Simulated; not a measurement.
Cu Kα1 powder pattern (kinematic, no thermal factors).
```csv
2θ (°),relative intensity,assignment
19.99,8,1 1 0
28.42,17,2 0 0
34.99,4,2 1 1
40.62,100,2 2 0
45.67,2,3 1 0
50.32,5,2 2 2
54.67,2,3 2 1
58.80,16,4 0 0
66.58,7,4 2 0
73.92,32,4 2 2
87.94,10,4 4 0
```

The pattern is computed from a structure relaxed with DFT PBE, scalar-relativistic, plane waves, PAW. Collinear spin, ending at 4.9 μB a primitive cell. Its elements are Se, V.

Give the structure.

V₃Se₄.
Space group Im-3m (No. 229). a = 6.276 Å, b = 6.276 Å, c = 6.276 Å, α = 90.00°, β = 90.00°, γ = 90.00°
| atom | site | symmetry | x | y | z |
| --- | --- | --- | --- | --- | --- |
| V | 6b | 4/mm.m | 0.5000 | 0.0000 | 0.0000 |
| Se | 8c | .-3m | 0.2500 | 0.2500 | 0.2500 |

A pattern alone doesn't exclude other cells with like lines; this is the one computed.

The structure comes from a generated guess; another structure or a mixture of phases may lie lower.

Timing: of two of the runs behind this (inputs of 7 atoms), the shorter needed 69 s of wall time and the longer 71 s, on one thread of Intel Xeon 6975P-C (Granite Rapids). Of these: PBE cell relaxation, 71 s. The hosts were shared, and the program was a development build.
